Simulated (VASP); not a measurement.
# Settings for NF: zero-field splitting by spin-spin coupling

NF, molecule in box, 2 atoms in the cell. PBE, spin-spin zero-field splitting; PAW potentials N, F (PBE set). VASP 6.6.1.

Wanted: D within 1 %.

Spin moment (muB): 2.

The series start from PRECFOCK: Accurate; Cutoff (eV): 430; Vacuum (Å): 8. Each series keeps the choices made before it, and each single choice may use up half of a tolerance. Times cover all steps of a run.

## PRECFOCK

| PRECFOCK | D (MHz) |
|---|---|
| Accurate | 5.542e4 |
| Normal | 5.542e4 |
| Fast | 5.555e4 |

Chosen: Accurate.

## Cutoff (eV)

| Cutoff (eV) | D (MHz) | Time (s) |
|---|---|---|
| 300 | 5.32e4 | 60 |
| 360 | 5.488e4 | 50 |
| 430 | 5.542e4 | 62 |
| 520 | 5.549e4 | 87 |
| 700 (reference) | 5.563e4 | 124 |

Chosen: 430, the loosest value from which every tighter one stays within half of the tolerance.

## Vacuum (Å)

| Vacuum (Å) | D (MHz) | Time (s) |
|---|---|---|
| 6 | 5.586e4 | 24 |
| 8 | 5.542e4 | 62 |
| 10 | 5.533e4 | 109 |
| 12 | 5.53e4 | 212 |
| 15 (reference) | 5.528e4 | 427 |

Chosen: 8.

## All choices together

| Input | D (MHz) | Time (s) |
|---|---|---|
| default cutoff and precision without LASPH, at the starting vacuum (naive) | 5.548e4 | 25 |
| chosen settings | 5.542e4 | 62 |
| reference settings throughout | 5.549e4 | 967 |

The tolerance is met.

The naive input against the chosen one: PREC left to the program instead of Accurate; ENCUT left to the program instead of 430; LASPH left to the program instead of yes.

## The input

INCAR.step1:
```
SYSTEM = NF
  PREC = Accurate
  ENCUT = 430
  EDIFF = 1E-6
  NELM = 200
  ALGO = Normal
  ISMEAR = 0
  SIGMA = 0.01
  LREAL = .False.
  LASPH = .True.
  LMAXMIX = 4
  LORBIT = 11
  LWAVE = .True.
  LCHARG = .False.
  GGA = PE
  ISYM = 0
  ISPIN = 2
  NUPDOWN = 2
  MAGMOM = 1 1
  NBANDS = 12
  IBRION = 2
  NSW = 40
  EDIFFG = -0.01
```

INCAR.step2, as INCAR.step1 but for:
```
- EDIFF = 1E-6
- LWAVE = .True.
- ISYM = 0
- IBRION = 2
- NSW = 40
- EDIFFG = -0.01
+ EDIFF = 1E-7
+ LWAVE = .False.
+ ISYM = 3
+ LDMATRIX = .True.
+ ISTART = 1
+ PRECFOCK = Accurate
```

KPOINTS:
```
k-points
0
Gamma
  1 1 1
```

POSCAR.step1:
```
NF
1.0
    8.0000000000      0.0000000000      0.0000000000
    0.0000000000      8.3000000000      0.0000000000
    0.0000000000      0.0000000000      9.9200000000
N F
1 1
Direct
    0.5000000000      0.5000000000      0.4334677400
    0.5000000000      0.5000000000      0.5665322600
```

Commands (each step's output is kept before the next begins):
```
cat potpaw_PBE.64/N/POTCAR potpaw_PBE.64/F/POTCAR > POTCAR
cp INCAR.step1 INCAR
cp POSCAR.step1 POSCAR
mpirun -np 4 vasp_std > vasp.out
cp CONTCAR POSCAR
cp INCAR.step2 INCAR
mpirun -np 4 vasp_std > vasp.out
```

The naive input happens to agree within the tolerance here, in 25 s.

Limits: The spin-orbit part of D isn't included; images across the vacuum add a share that falls as the box grows.

The chosen input took VASP 6.6.1 62 s on 4 cores (Intel Xeon Platinum 8259CL @ 2.50GHz (Skylake/Cascade Lake)), a shared host.
